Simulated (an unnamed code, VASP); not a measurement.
# ZrPbO3 (perovskite prototype): VASP beside the unnamed code, part 2 of 2

Aim: how closely do two programs agree when they are given the same cell, functional and k mesh? The cell is invented: As first built, before any earlier steps moved the atoms or strained the cell (in the runner's words): perovskite prototype, lattice typed by the model. It may not be a known or stable phase. The cell is taken from a series of runs on this material, whose earlier steps may have relaxed, scaled, displaced or heated it; both programs get it as it stands.

VASP 6.6.1 and the unnamed code.

So far: Starting point; VASP: relaxation of cell and atoms, PBEsol.

## Step 3: unnamed code: relaxation of cell and atoms, PBEsol

Level of this step: the unnamed code beside VASP: Kohn-Sham DFT, plane waves, PBEsol (unnamed code).

The unnamed code runs on its default PAW (the set named soft_2) files.

The same cell, functional, mesh and smearing now go to the unnamed code, which takes its cutoff from its data sets.

File input.yaml:

```yaml
crystal:
  lattice:
    - [4.15, 0.0, 0.0]
    - [0.0, 4.15, 0.0]
    - [0.0, 0.0, 4.15]
  atoms:
    - { symbol: Pb, position: [0.5, 0.5, 0.5] }
    - { symbol: Zr, position: [0.0, 0.0, 0.0], spin: 1.0 }
    - { symbol: O, position: [0.5, 0.0, 0.0] }
    - { symbol: O, position: [0.0, 0.5, 0.0] }
    - { symbol: O, position: [0.0, 0.0, 0.5] }
magnetization:
  spin_polarized: true
kpoints:
  mp_grid: { grid: [6, 6, 6] }
hamiltonian:
  xc: pbesol
scf:
  occupations: { method: fermi_dirac, width: 0.05 }
output: {}
relax:
  cell: {}
  max_steps: 40
```

Command:

```
> dft run input.yaml --threads 4 --pin off --max-ram 14336MiB --backend cpu --events-out ev --progress --plain --runs-dir out
```

Numbers of over 12 decimals in the logs are rounded to 6 here.

Output:

```text
Engine: dft, aarch64-unknown-linux-gnu
Pseudopotentials: kind: paw
Pseudopotential: Pb, paw, valence charge 14, recommended cutoff 420 eV (normal), Pb.paw
Pseudopotential: Zr, paw, valence charge 12, recommended cutoff 420 eV (normal), Zr.paw
Pseudopotential: O, paw, valence charge 6, recommended cutoff 420 eV (normal), O.paw
Functional definition: PBEsol
  exchange = pbesol_x
  correlation = pbesol_c
Crystal: 5 atoms, lattice volume = 71.473 Å³
Basis set: ecut = 420 eV, 1365 PW (Γ), exchange–correlation on 60×60×60 points (8 copies of the dense FFT grid, shifted against one another)
Bands: 28, of which v1, the nominal top of the filled ones, is band 22 counted from 1 (21 counted from 0)
Symmetry: 48 space group operations
Space group: Pm-3m (ITA 221), of the structure as read, at distance tolerance 4.2e-5 Å
Magnetic group: BNS 221.92 (UNI 1594), of the structure as read, at distance tolerance 4.2e-5 Å
k-points: 20 of 216
Non-local potential: Pb, projectors of the file, l = 0: 2, l = 1: 2, l = 2: 2, l = 3: 2
Non-local potential: Zr, projectors of the file, l = 0: 3, l = 1: 2, l = 2: 2, l = 3: 2
Non-local potential: O, projectors of the file, l = 0: 2, l = 1: 2, l = 2: 1
PAW form: soft (Blöchl's): semilocal exchange-correlation on the pseudo side does not see the compensation charge
PAW frozen core: Pb, regenerated for the run's functional, and the local potential with it (the file was generated under x = pbe(κ = 0.804, μ = 0.219515), c = pbe(β = 0.066725))
PAW frozen core: Zr, regenerated for the run's functional, and the local potential with it (the file was generated under x = pbe(κ = 0.804, μ = 0.219515), c = pbe(β = 0.066725))
PAW frozen core: O, regenerated for the run's functional, and the local potential with it (the file was generated under x = pbe(κ = 0.804, μ = 0.219515), c = pbe(β = 0.066725))
PAW one-centre angular grid: Pb, 590 points (default); XC on 64 Gauss nodes
PAW one-centre angular grid: Zr, 590 points (default); XC on 64 Gauss nodes
PAW one-centre angular grid: O, 110 points (default); XC on 64 Gauss nodes
Initial density: superposition of atomic densities (chi_scale 0.1, normalization cell, long waves kept (reshape's long-wave potential 0.00 eV rms))
Starting moments: Σ|m| = 1 μB on 1 of 5 sites
Initial wavefunctions: pseudopotential atomic-orbital guess
Functional: x = pbesol(κ = 0.804, μ = 0.123457), c = pbesol(β = 0.046)
SCF iter   1: F=—  HF=-17571.939034 eV  |F-HF|=—  |Δ(HF+E_count)|=         —  Δρ=3.56e-2 (↑2.40e-2 ↓3.56e-2)  dr2=3.88e0  dr2_m=1.12e-1  M=0.000 μB ∫|m|=0.308 μB  β_m=0.30  ethr=3.10e-3  ⟨swp⟩=6.4  Hψ=5089  notcnv=0
Mixer restart at iter 1: flushing history
preconditioner: auto → Resta (q_TF=auto, 2.516 Å⁻¹)  ε∞=4.2  [insulator: Δε(μ)=2.068 eV  Ē_g=15.954 eV  σ=0.050 eV  W_gap=1.00  n_scr=18 (ndim 8)  ℏωp=28.5 eV  f_vac=0.000  D(μ)=0.00/eV (n_scr^D=0)  ε∞_Penn≈4.2]
spin=Collinear: Resta preconditioning applied to the charge; magnetization (m = ρ↑ − ρ↓) channel mixes plain (no charge-response kernel on spin).
SCF iter   2: F=—  HF=-17571.369886 eV  |F-HF|=—  |Δ(HF+E_count)|=   5.69e-1  Δρ=2.53e-2 (↑1.80e-2 ↓2.53e-2)  dr2=1.98e0  dr2_m=5.83e-2  M=0.000 μB ∫|m|=0.241 μB  β_m=0.62  ethr=3.10e-3  ⟨swp⟩=2.1  Hψ=1622  notcnv=0  defer=63
SCF iter   3: F=—  HF=-17570.804545 eV  |F-HF|=—  |Δ(HF+E_count)|=   5.65e-1  Δρ=7.76e-3 (↑7.76e-3 ↓5.55e-3)  dr2=1.71e-1  dr2_m=2.46e-3  M=-0.000 μB ∫|m|=0.068 μB  β_m=0.58  ethr=3.10e-3  ⟨swp⟩=3.2  Hψ=2262  notcnv=0  defer=63
SCF iter   4: F=—  HF=-17570.802135 eV  |F-HF|=—  |Δ(HF+E_count)|=         —  Δρ=2.73e-3 (↑1.63e-3 ↓2.73e-3)  dr2=6.70e-3  dr2_m=1.04e-3  M=-0.000 μB ∫|m|=0.030 μB  β_m=0.58  ethr=3.89e-4  ⟨swp⟩=3.1  Hψ=1996  notcnv=0  defer=59
Mixer restart at iter 4: flushing history
SCF iter   5: F=—  HF=-17570.808683 eV  |F-HF|=—  |Δ(HF+E_count)|=   6.55e-3  Δρ=1.15e-3 (↑1.15e-3 ↓1.02e-3)  dr2=2.09e-3  dr2_m=3.38e-4  M=-0.000 μB ∫|m|=0.018 μB  β_m=0.79  ethr=1.52e-5  ⟨swp⟩=2.0  Hψ=2034  notcnv=0  defer=59
SCF iter   6: F=—  HF=-17570.810876 eV  |F-HF|=—  |Δ(HF+E_count)|=   2.19e-3  Δρ=9.48e-4 (↑5.73e-4 ↓9.48e-4)  dr2=1.11e-3  dr2_m=2.70e-5  M=-0.000 μB ∫|m|=0.006 μB  β_m=0.66  ethr=4.74e-6  ⟨swp⟩=2.0  Hψ=2124  notcnv=0  defer=59
SCF iter   7: F=—  HF=-17570.810701 eV  |F-HF|=—  |Δ(HF+E_count)|=   1.75e-4  Δρ=1.51e-4 (↑1.51e-4 ↓1.32e-4)  dr2=2.47e-5  dr2_m=5.43e-6  M=-0.000 μB ∫|m|=0.003 μB  β_m=0.83  ethr=2.52e-6  ⟨swp⟩=2.0  Hψ=1662  notcnv=0  defer=59
SCF iter   8: F=—  HF=-17570.810895 eV  |F-HF|=—  |Δ(HF+E_count)|=   1.94e-4  Δρ=2.51e-5 (↑2.29e-5 ↓2.51e-5)  dr2=6.67e-7  dr2_m=1.41e-7  M=-0.000 μB ∫|m|=0.000 μB  β_m=0.92  ethr=5.61e-8  ⟨swp⟩=2.0  Hψ=1958  notcnv=0  defer=59
[...]
SCF iter   5: F=—  HF=-17570.814286 eV  |F-HF|=—  |Δ(HF+E_count)|=   1.92e-5  Δρ=9.86e-6 (↑9.86e-6 ↓9.03e-6)  dr2=2.76e-7  dr2_m=2.65e-10  M=0.000 μB ∫|m|=0.000 μB  β_m=0.92  ethr=8.84e-9  ⟨swp⟩=2.0  Hψ=1981  notcnv=0
SCF iter   6: F=-17570.814286 eV  HF=-17570.814286 eV  |F-HF|=5.92e-9  |Δ(HF+E_count)|=   7.16e-7  Δρ=2.71e-6 (↑2.71e-6 ↓2.30e-6)  dr2=1.78e-8  dr2_m=7.04e-11  M=0.000 μB ∫|m|=0.000 μB  ethr=6.26e-10  ⟨swp⟩=1.9  Hψ=3706  notcnv=0
the starting moments were not kept: the SCF closed with an absolute magnetisation of 9.7e-6 μB, where they sum to 1 μB in size (1 site). That is at most 0.1 of that sum. Measured as dr2_m measures the in/out step, that magnetisation stands 1.8e-11 eV from none, at or under the dr2_threshold of 5.0e-7 eV: it is no larger than a step whose dr2_m would equal this threshold.
SCF 2 converged in 6 iterations: F = -17570.814286 eV  dr2 = 1.78e-8
relax step   2: F+E_penalty+E_count = -17570.81428643 eV  Δ(F+E_penalty+E_count) = -3.391e-3 eV  max|allowed force component| = 3.616e-30 eV/Å  Δτ_max = 0.0000 Å  P = +0.518 GPa  Ω = 70.828 Å³  energy of the carried Pulay correction = +2.279e-3 eV  (6 SCF iters, dr2 threshold 5.00e-7 eV, accepted)
[...]
relax step   3: F+E_penalty+E_count = -17570.81387634 eV  Δ(F+E_penalty+E_count) = +4.101e-4 eV  max|allowed force component| = 1.977e-29 eV/Å  Δτ_max = 0.0000 Å  P = -0.005 GPa  Ω = 71.039 Å³  energy of the carried Pulay correction = +1.532e-3 eV  (5 SCF iters, dr2 threshold 5.00e-7 eV, accepted)
[...]
relax step   4: F+E_penalty+E_count = -17570.81250186 eV  Δ(F+E_penalty+E_count) = +1.374e-3 eV  max|allowed force component| = 1.788e-29 eV/Å  Δτ_max = 0.0000 Å  P = -0.040 GPa  Ω = 71.039 Å³  stress off target by 4.01e-2 GPa  SCF on the basis re-selected at this cell (its energy is not comparable with the rows above)  (6 SCF iters)
basis re-selected at this cell: Δ(F+E_penalty+E_count) = +1.374e-3 eV, ΔP = -0.035 GPa vs the last step (what re-selecting the basis moved, of the pressure what is left beyond the Pulay correction that the steps carried, after the strain that the cell walked since its last selection, with what the two solves' SCF thresholds leave and, on support functions, any second-order correction that the steps lacked; it is no m [...]
SCF converged after 6 iterations
Magnetization: 0.0000 μB (22.0000 up, 22.0000 down)
Absolute magnetization: 0.0000 μB (∫|ρ↑−ρ↓|, with the PAW one-centre terms)
Spin contamination: 0.0000 ħ² per cell (⟨S²⟩ above its minimum at these occupations)
Per-site moments (μB) at R_I (Å): [(-1.7564938587880983e-9, 1.208021), (-2.436256142310567e-9, 0.854200), (6.896930972651032e-9, 0.854200), (6.896930499108263e-9, 0.854200), (6.896930986411126e-9, 0.854200)]
Free energy (F): -17570.812502 eV
Harris-Foulkes:  -17570.812502 eV  (|F-HF|=1.46e-11)
Internal energy: -17570.812502 eV  (E = F + TS)
E sigma→0 (E₀):  -17570.812502 eV
Fermi energy:    10.818477 eV
--- Per-component energies (eV) ---
  E_band       = -120.870641
  E_kinetic    = 1145.775937
  E_local      = -2488.404042  (includes V_loc(G=0)·N_el)
  E_nonlocal   = 573.903552
  E_hartree    = 884.843414
  E_xc         = -600.732902
  E_vxc        = -606.740274  (∫ρ·V_xc dr)
  E_paw        = -13607.221960  (= ΣΔE_a)
  E_vpaw       = -515.100146  (= ΣTr[D̂ρ^β])
  E_aug_tail   = 0.007510  (compensation charges beyond the density's cutoff)
  E_ewald      = -3479.317712
  E_core_change = 0.333701  (= ΣΔE_core)
  E_smearing   = -0.000000  (= −TS)
  E_closure    = -0.000000  (closes the sum)
  Σ components = -17570.812502   (vs F -17570.812502, Δ=0.00e0)
--- Forces (eV/Å), atoms counted from 1 ---
  atom   1  Pb     0.00000000    -0.00000000     0.00000000
  atom   2  Zr     0.00000000    -0.00000000     0.00000000
  atom   3  O     -0.00000000     0.00000000     0.00000000
  atom   4  O     -0.00000000     0.00000000    -0.00000000
  atom   5  O      0.00000000     0.00000000     0.00000000
  max |Σ_I F_I| component: 2.87e-29 eV/Å
--- Stress (GPa, compression-positive) ---
       -0.040072       0.000000       0.000000
        0.000000      -0.040072      -0.000000
        0.000000      -0.000000      -0.040072
  P = ⅓ Tr σ = -0.0401 GPa (-0.401 kbar)
--- Relaxed structure (3 steps of the walk, 3 accepted, 1 SCFs on fresh bases) ---
  F+E_penalty+E_count = -17570.81250186 eV   max|allowed force component| = 1.788e-29 eV/Å   (the final SCF, on the basis selected at the relaxed cell)
  cell:  # Å, volume = 71.0390 Å³
    - [4.141575, 0, 0]
    - [0, 4.141575, 0.0]
    - [0, 0.0, 4.141575]
  atoms:
    - { symbol: Pb, position: [0.500000, 0.500000, 0.500000] }
    - { symbol: Zr, position: [0, 0, 0] }
    - { symbol: O, position: [0.500000, 0, 0] }
    - { symbol: O, position: [0, 0.500000, 0] }
    - { symbol: O, position: [0, 0, 0.500000] }
```

It took 5.5 s on 4 threads of Arm Neoverse V1, shared host; peak memory 0.44 GiB.

The column dr2 measures how far the density is from self-consistency, as an energy; F and HF (Harris–Foulkes) agree once it is small.

## Step 4: Differences

Known differences besides the potentials themselves: the cutoff is 420 eV in the unnamed code and 600 eV in VASP; the unnamed code makes its cores anew for this functional, VASP keeps those of its PBE data sets; the unnamed code adds a Pulay correction to the stress that steers its cell, VASP none. Total energies have different zeros and are not compared.

Compared:

| quantity | unnamed code | VASP | difference |
| --- | --- | --- | --- |
| volume (Å³) | 71.04 | 71.07 | -0.04 % |
| edge a after relaxation, in the typed setting (Å) | 4.142 | 4.142 | -0.01 % |

## Step 5: Summary of results

| Quantity | Value |
| --- | --- |
| difference in volume (relaxation of cell and atoms, PBEsol) | -0.041 % |

The difference in volume is -0.041 % (relaxation of cell and atoms, PBEsol), within the 1.2 % picked in this series as the mark of a large difference, as far as the stopping tolerances let one tell. How closely two codes agree says nothing of how well the functional describes the real material.

[Lines on the potential files, build, host, timing and source positions are cut from VASP's logs without a mark.]

[Logs are printed without paths, hosts, clocks, repeated set-up lines and the standing remarks that a program may print on its own settings, such as how far it seeks lower states.]

[Hosts, paths, dates, database ids (printed as entryN), source tags and the programs' standing remarks are cut or masked in the printed files.]

[VASP runs that did not converge can be left out without a line of their own.]
